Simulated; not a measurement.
CaCu₂S₂: settings compared

Input:

```yaml
crystal:
  lattice:
    - [1.996357, 3.462349, 0.039161]
    - [-2.012092, 3.471433, 0.029749]
    - [0.015582, 0.065868, 6.541691]
  atoms:
    - { symbol: Cu, position: [0.325996, 0.359278, 0.369383] }
    - { symbol: Cu, position: [0.693223, 0.663786, 0.617003] }
    - { symbol: Ca, position: [0.00631, 0.998087, 0.003913] }
    - { symbol: S, position: [0.282545, 0.387924, 0.71899] }
    - { symbol: S, position: [0.760656, 0.593076, 0.236206] }
kpoints:
  mp_grid: { grid: [5, 5, 3], shift: [0.5, 0.0, 0.5] }
magnetization:
  spin_polarized: true
scf:
  occupations: { method: fermi_dirac }
hamiltonian:
  pseudopotentials: { kind: paw }
  xc: r2scan
  hubbard:
    projectors: all-electron-ortho-atomic
    sites: [{ species: Cu, l: d, u_eff: 1.09 }]
basis:
  ecutwfc: 500
output:
  forces: true
  stress: true
  eigenvalues: true
```

Run with:

```bash
dft run input.yaml --threads 1 --pin off --max-ram 2560MiB --backend cpu --events-out ev --progress --plain --runs-dir out
```

Origin of the cell: a strained cell with displaced atoms, so it need not be a known compound.

The smearing width isn't typed, so it takes its default of 0.1 eV.

Output of this run (shortened):

```
Cu: projections on atomic orbitals take those of the free atom [Ne] 3s2 3p6 3d10 4s1, of charge +0.00 (hamiltonian.pseudopotentials.projection_atoms); the dataset's partial waves leave at mos […]
Ca: projections on atomic orbitals take those of the free atom [Ne] 3s2 3p6 4s2, of charge +0.00 (hamiltonian.pseudopotentials.projection_atoms); the dataset's partial waves leave at most 2.9 […]
S: projections on atomic orbitals take those of the free atom [Ne] 3s2 3p4, of charge +0.00 (hamiltonian.pseudopotentials.projection_atoms); the dataset's partial waves leave at most 1.6e-7 o […]
Pseudopotentials: kind: paw
Pseudopotential: Cu, paw, valence charge 19, recommended cutoff 500 eV (meta_gga), Cu.paw
Pseudopotential: Ca, paw, valence charge 10, recommended cutoff 500 eV (meta_gga), Ca.paw
Pseudopotential: S, paw, valence charge 6, recommended cutoff 500 eV (meta_gga), S.paw
Functional definition: r2SCAN
  exchange = r2scan_x(k0 = k0, k1 = k1, a1 = a1)
  correlation = r2scan_c
Crystal: 5 atoms, lattice volume = 90.899 Å³
[… 14 lines left out …]
Initial density: superposition of atomic densities (chi_scale 0.1, normalization cell, long waves kept (reshape's long-wave potential 0.10 eV rms))
Functional: x = r2scan, c = r2scan; τ floored in thin density (d = 2e-4 eV/Å³)
SCF iter   1: F=—  HF=-16903.125242 eV  Δρ=5.98e-2  dr2=2.29e1  dr2_τ=5.02e-2  dr2_m=0.00e0  M=0.000 μB ∫|m|=0.000 μB
SCF iter   2: F=—  HF=-16901.394919 eV  Δρ=2.28e-2  dr2=2.66e0  dr2_τ=1.53e-2  dr2_m=0.00e0  M=0.000 μB ∫|m|=0.000 μB
SCF iter   3: F=—  HF=-16900.864054 eV  Δρ=1.19e-2  dr2=1.95e0  dr2_τ=2.74e-3  dr2_m=0.00e0  M=0.000 μB ∫|m|=0.000 μB  defer=1
SCF iter   4: F=—  HF=-16899.031313 eV  Δρ=3.03e-2  dr2=1.76e0  dr2_τ=5.31e-3  dr2_m=2.45e-1  M=1.134 μB ∫|m|=1.134 μB  defer=1
SCF iter   5: F=—  HF=-16900.501359 eV  Δρ=1.75e-2  dr2=3.31e-1  dr2_τ=3.25e-3  dr2_m=2.12e-1  M=0.000 μB ∫|m|=0.105 μB  defer=38
[… 6 lines left out …]
SCF iter  12: F=—  HF=-16900.546168 eV  Δρ=8.39e-4  dr2=1.59e-3  dr2_τ=2.79e-6  dr2_m=0.00e0  M=0.000 μB ∫|m|=0.000 μB  defer=2
SCF iter  13: F=—  HF=-16900.545729 eV  Δρ=8.51e-5  dr2=2.01e-5  dr2_τ=1.44e-7  dr2_m=0.00e0  M=0.000 μB ∫|m|=0.000 μB  defer=2
SCF iter  14: F=—  HF=-16900.545753 eV  Δρ=2.83e-5  dr2=4.40e-6  dr2_τ=3.93e-8  dr2_m=0.00e0  M=0.000 μB ∫|m|=0.000 μB  defer=2
SCF iter  15: F=—  HF=-16900.545755 eV  Δρ=8.71e-6  dr2=4.93e-7  dr2_τ=3.24e-9  dr2_m=0.00e0  M=0.000 μB ∫|m|=0.000 μB  defer=2
SCF iter  16: F=-16900.545755 eV  HF=-16900.545755 eV  Δρ=3.54e-6  dr2=7.28e-8  dr2_τ=2.31e-10  dr2_m=0.00e0  M=0.000 μB ∫|m|=0.000 μB
SCF 1 converged in 16 iterations: F = -16900.545755 eV  dr2 = 7.28e-8
SCF converged after 16 iterations
Magnetization: 0.0000 μB (30.0000 up, 30.0000 down)
Absolute magnetization: 0.0000 μB (∫|ρ↑−ρ↓|)
Spin contamination: 0.0000 ħ² per cell (⟨S²⟩ above its minimum at these occupations)
Per-site moments (μB) at R_I (Å): [(0.0, 0.892591), (0.0, 0.890085), (0.0, 1.066372), (0.0, 0.890085), (0.0, 0.892591)]
Free energy (F): -16900.545755 eV
Harris-Foulkes:  -16900.545755 eV  (|F-HF|=3.19e-8)
Internal energy: -16900.545751 eV  (E = F + TS)
E sigma→0 (E₀):  -16900.545753 eV
Entropy (-TS):   -0.000004 eV (-0.001 meV/atom)
Fermi energy:    10.322387 eV
--- Per-component energies (eV) ---
  E_band       = -1127.053769
  E_kinetic    = 1095.714009
  E_local      = -12668.230083  (includes V_loc(G=0)·N_el)
  E_nonlocal   = 934.418683
  E_hartree    = 5603.263964
  E_xc         = -486.802252
  E_vxc        = -629.854622  (∫ρ·V_xc dr)
  E_hubbard    = 0.151501  (on-site DFT+U / exact-exchange correction)
  E_vhub       = -10.442835  (the Hubbard potential's part of the band-sum identity)
  E_paw        = -5460.255205  (= ΣΔE_a)
  E_vpaw       = -1092.906712  (= ΣTr[D̂ρ^β])
  E_aug_tail   = 0.000292  (compensation charges beyond the density's cutoff)
  E_vtau       = 37.700615  (kinetic-family band-sum trace: ∫τ·v_τ [+ j·A + Jᵃ·Aᵃ] dr)
  E_ewald      = -5917.764245
[… 6 lines left out …]
  atom   2  Cu    -0.936697    -0.552011    -0.240182
  atom   3  Ca     0.520803    -0.027151    -0.999433
  atom   4  S      1.369409     0.558422     0.706128
  atom   5  S     -1.670943    -0.590914     0.314060
  max |Σ_I F_I| component: 2.03e-4 eV/Å
--- Stress (GPa, compression-positive) ---
        1.036763       1.294419      -0.278153
        1.294419      -1.635552       1.660414
       -0.278152       1.660414       1.019589
  P = ⅓ Tr σ = 0.1403 GPa (1.403 kbar)
Occupation matrices written to <dir>
```

The same input was run again with these changes:

1. `scf.lower_state_search` default → standard; `scf.mixing.preconditioner` default → kerker
2. `scf.convergence.dr2_threshold` default → 0.0001
3. `hamiltonian.pseudopotentials` { kind: paw } → { kind: nc }
4. `scf.lower_state_search` default → standard; `magnetization` { spin_polarized: true } → { spin_polarized: true } (starts: small); typed moments: Cu1 0.2, Cu2 0.2, Ca3 0.2, S4 0.2, S5 0.2

```
 run        end  SCF iterations  P (GPa)  max force component (eV/Å)  gap on mesh (eV)  moment (μB)  ΔE(σ→0) (meV/atom)
base  converged              16     0.14                       1.671              2.30         0.00                   0
   1  converged              26     0.14                       1.671              2.30         0.00                0.00
   2  converged              14     0.14                       1.671              2.30         0.00                0.00
   3  converged              17   -20.01                       2.516              0.58         0.00                   –
   4  converged              30     0.14                       1.671              2.30         0.00                0.00
```

Energies are compared only where functional, datasets, charge and starting cell are the same.

Caveats of the base run: spin is on but no moment was typed.

Run 2: the SCF threshold is loose for forces.
Run 3: the cutoff lies below the datasets' advice.
Run 4: a starting moment was lost.

The base run ran for 70 s on 1 thread of Arm Neoverse V1 (shared host), peak memory 0.72 GiB, from the program's own first density.
